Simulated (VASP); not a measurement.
# SiC, effective masses: which settings are enough?

SiC, F-43m (no. 216), 2 atoms in the cell. PBE, spin-orbit coupling, effective masses by finite differences; PAW potentials Si, C (PBE set). VASP 6.6.1.

Wanted: masses at the band edges within 5 %; gap between the edges within 0.01 eV.

POSCAR:
```
SiC
1.0
    0.0000000000      2.1790000000      2.1790000000
    2.1790000000      0.0000000000      2.1790000000
    2.1790000000      2.1790000000      0.0000000000
Si C
1 1
Direct
    0.0000000000      0.0000000000      0.0000000000
    0.7500000000      0.7500000000      0.7500000000
```

The series start from Step in k (1/Å): 0.02; Cutoff ENCUT (eV): 500; k mesh: 8 × 8 × 8; SCF threshold EDIFF (eV): 1e-8. Each series keeps the choices made before it, and each single choice may use up half of a tolerance. Times cover all steps of a run.

## Step in k (1/Å)

| Step in k (1/Å) | Masses at the band edges, largest deviation | Gap between the edges (eV) | Time (s) |
|---|---|---|---|
| 0.1 | 27 % | 1.351 | 72 |
| 0.05 | 8.4 % | 1.351 | 73 |
| 0.02 | 0.99 % | 1.351 | 74 |
| 0.008 (reference) | 0 % | 1.351 | 73 |

Chosen: 0.02, the loosest value from which every tighter one stays within half of the tolerance.

## Cutoff ENCUT (eV)

| Cutoff ENCUT (eV) | Masses at the band edges, largest deviation | Gap between the edges (eV) |
|---|---|---|
| 300 | 49 % | 1.349 |
| 400 | 0.28 % | 1.346 |
| 500 | 0.051 % | 1.351 |
| 700 (reference) | 0 % | 1.353 |

Chosen: 500.

## k mesh

| k mesh | Masses at the band edges, largest deviation | Gap between the edges (eV) |
|---|---|---|
| 4 × 4 × 4 | 1.1 % | 1.305 |
| 6 × 6 × 6 | 0.15 % | 1.346 |
| 8 × 8 × 8 | 0.044 % | 1.351 |
| 11 × 11 × 11 (reference) | 0 % | 1.352 |

Chosen: 8 × 8 × 8.

## SCF threshold EDIFF (eV)

| SCF threshold EDIFF (eV) | Masses at the band edges, largest deviation | Gap between the edges (eV) |
|---|---|---|
| 0.0001 | 0.044 % | 1.351 |
| 1e-6 | 0 % | 1.351 |
| 1e-8 (reference) | 0 % | 1.351 |

Chosen: 0.0001.

## All choices together

| Input | Masses at the band edges, largest deviation | Gap between the edges (eV) |
|---|---|---|
| program defaults, k points 0.5 per Å apart (naive) | 1.9 % | 1.330 |
| chosen settings | 0.99 % | 1.351 |
| reference settings throughout | 0 % | 1.354 |

The tolerance is met.

Values of the reference run: Masses at the band edges: 0.5931, 0.5931, 0.5931, 0.4227, 0.4227, 0.4227, 0.2268, 0.2268, 0.6715 free-electron masses, hole edge first: the three principal ones of a single band, or those along x, y, z by size for each band that meets at the edge.

## The input

INCAR.step1:
```
  ALGO = Normal
  EDIFF = 1E-4
  ENCUT = 500
  GGA = PE
  GGA_COMPAT = False
  ISMEAR = 0
  KPAR = 2
  LASPH = True
  LCHARG = False
  LREAL = False
  LSORBIT = True
  LWAVE = True
  MAGMOM = 6*0
  NBANDS = 20
  NELM = 120
  PREC = Accurate
  SIGMA = 0.02
```

INCAR.step2, as INCAR.step1 but for:
```
+ ISTART = 1
+ LORBIT = 10
```

INCAR.step3, as INCAR.step2 but for:
```
- LWAVE = True
+ LWAVE = False
```

KPOINTS:
```
Automatic mesh
0
Gamma
  8 8 8
  0 0 0
```

KPOINTS_OPT.step1:
```
path GXWKGLUWLK,UX
16
line-mode
reciprocal
 0.0000000000  0.0000000000  0.0000000000  G
 0.5000000000  0.0000000000  0.5000000000  X

 0.5000000000  0.0000000000  0.5000000000  X
 0.5000000000  0.2500000000  0.7500000000  W

 0.5000000000  0.2500000000  0.7500000000  W
 0.3750000000  0.3750000000  0.7500000000  K

 0.3750000000  0.3750000000  0.7500000000  K
 0.0000000000  0.0000000000  0.0000000000  G

 0.0000000000  0.0000000000  0.0000000000  G
[... 6 lines left out ...]
 0.5000000000  0.2500000000  0.7500000000  W

 0.5000000000  0.2500000000  0.7500000000  W
 0.5000000000  0.5000000000  0.5000000000  L

 0.5000000000  0.5000000000  0.5000000000  L
 0.3750000000  0.3750000000  0.7500000000  K

 0.6250000000  0.2500000000  0.6250000000  U
 0.5000000000  0.0000000000  0.5000000000  X
```

KPOINTS_OPT.step2:
```
band edges and their surroundings
46
Reciprocal
  0.0000000000   0.0000000000   0.0000000000 1
  0.0000000000   0.0104039586   0.0104039586 1
 -0.0000000000  -0.0104039586  -0.0104039586 1
  0.0104039586   0.0000000000   0.0104039586 1
 -0.0104039586   0.0000000000  -0.0104039586 1
  0.0104039586   0.0104039586   0.0000000000 1
 -0.0104039586  -0.0104039586   0.0000000000 1
  0.0104039586   0.0104039586   0.0208079173 1
 -0.0104039586   0.0104039586  -0.0000000000 1
[... 30 lines left out ...]
  0.5000000000   0.4895960414   0.0104039586 1
  0.5000000000   0.5104039586  -0.0104039586 1
  0.4791920827   0.4895960414  -0.0104039586 1
  0.5073567097   0.5073567097   0.0147134194 1
  0.4926432903   0.4926432903  -0.0147134194 1
  0.5120134566   0.5120134566   0.0120134566 1
  0.4879865434   0.4879865434  -0.0120134566 1
```

KPOINTS_OPT.step3:
```
band edges and their surroundings
46
Reciprocal
  0.0000000000   0.0000000000   0.0000000000 1
  0.0000000000   0.0069359724   0.0069359724 1
 -0.0000000000  -0.0069359724  -0.0069359724 1
  0.0069359724   0.0000000000   0.0069359724 1
 -0.0069359724   0.0000000000  -0.0069359724 1
  0.0069359724   0.0069359724   0.0000000000 1
 -0.0069359724  -0.0069359724   0.0000000000 1
  0.0069359724   0.0069359724   0.0138719448 1
 -0.0069359724   0.0069359724   0.0000000000 1
[... 30 lines left out ...]
  0.5000000000   0.4930640276   0.0069359724 1
  0.5000000000   0.5069359724  -0.0069359724 1
  0.4861280552   0.4930640276  -0.0069359724 1
  0.5049044731   0.5049044731   0.0098089463 1
  0.4950955269   0.4950955269  -0.0098089463 1
  0.5080089711   0.5080089711   0.0080089711 1
  0.4919910289   0.4919910289  -0.0080089711 1
```

Commands (each step's output is kept before the next begins):
```
cat potpaw_PBE.64/Si/POTCAR potpaw_PBE.64/C/POTCAR > POTCAR
cp INCAR.step1 INCAR
cp KPOINTS_OPT.step1 KPOINTS_OPT
mpirun -np 2 vasp_ncl > vasp.out
cp INCAR.step2 INCAR
cp KPOINTS_OPT.step2 KPOINTS_OPT
mpirun -np 2 vasp_ncl > vasp.out
cp INCAR.step3 INCAR
cp KPOINTS_OPT.step3 KPOINTS_OPT
mpirun -np 2 vasp_ncl > vasp.out
```

Limits: very small steps in k measure the noise of the levels more than their curvature.

The chosen input took VASP 6.6.1 57 s on 2 cores (Intel Xeon Platinum 8259CL @ 2.50GHz (Skylake/Cascade Lake)), a shared host.

## An input that fails: step far under the noise of the levels

It runs to its end, but against the unchanged starting input it is off by 9.3 % in the masses at the band edges, 0.000 eV in the gap between the edges.

Step in k (1/Å): 0.02 becomes 0.0005.

Changes against the starting input:
```
(step 3)
- EDIFF = 1e-08
+ EDIFF = 0.0001
```
